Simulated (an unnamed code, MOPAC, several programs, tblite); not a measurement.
Energy against volume for rocksalt PbSe, at fixed shape and fractional coordinates, computed by several methods (PBE and r2SCAN, where shown, with plane waves in the unnamed code); the cell shown is that of r2SCAN. Space group Fm-3m (No. 225), cubic; a = 6.177 Å in the conventional setting, 29.47 Å³ an atom. Pb is surrounded by 6 Se at 3.09 Å; Se is surrounded by 6 Pb at 3.09 Å. Spin-unpolarised throughout; all numbers are computed. Energies count from each curve's lowest point; fits are third-order Birch-Murnaghan.

```
CELL_PARAMETERS angstrom
0.00000 3.08870 3.08870
3.08870 0.00000 3.08870
3.08870 3.08870 0.00000
ATOMIC_POSITIONS crystal
Pb 0.00000 0.00000 0.00000
Se 0.50000 0.50000 0.50000
```

GFN2-xTB (tblite), on the shape of the cell shown, as a cluster of 64 atoms at the zone centre:
```
V (Å³/atom)  E (meV/atom)
     25.930         87.63
     27.698         31.31
     29.466          6.29
     31.234          0.00
     33.002         15.34
```
The points scatter about the fit by more than 0.3 meV an atom, so no fit is quoted.

light PBE (260 eV and a coarse mesh), on the shape of the cell shown:
```csv
V (Å³/atom),E (meV/atom)
27.109,53.42
28.288,26.50
29.466,19.28
30.645,0.00
31.824,18.04
33.002,56.58
```
The points scatter about the fit by more than 0.3 meV an atom, since at so low a cutoff the number of plane waves jumps with the volume, so no fit is quoted.

PM7 (MOPAC), on the shape of the cell shown, as a cluster of 64 atoms at the zone centre:
```csv
V (Å³/atom),E (meV/atom)
25.930,69.60
27.698,0.00
29.466,47.15
31.234,168.02
33.002,323.58
```
The points scatter about the fit by more than 0.3 meV an atom, so no fit is quoted.

GFN1-xTB (tblite), on the shape of the cell shown, as a cluster of 64 atoms at the zone centre:
```tsv
V (Å³/atom)	E (meV/atom)
25.930	6.87
27.698	0.00
29.466	49.44
31.234	137.45
33.002	242.24
```
This method gives a far smaller gap than DFT, or none.
The points scatter about the fit by more than 0.3 meV an atom, so no fit is quoted.

Q: PBE, on the shape of its own relaxed cell, gives
```
V (Å³/atom)  E (meV/atom)
     28.239         17.28
     29.141          4.00
     30.042          0.00
     30.943          3.88
     31.844         14.45
```
What equilibrium volume and bulk modulus follow?

A: V₀ = 30.02 Å³ an atom and B₀ = 47 GPa.

Spin-orbit coupling is left out; in compounds of Pb, Bi, Tl or Hg it can lower a gap by up to about 1 eV, split its edges or invert the bands.

Wall time of the runs, where recorded: PBE single point in the unnamed code (11 runs, 2 atoms), 0.4 to 0.83 s each on 2 threads. They ran on Arm Neoverse V1. The times give a sense of scale. The hosts were shared with other jobs. The unnamed code was a development build.
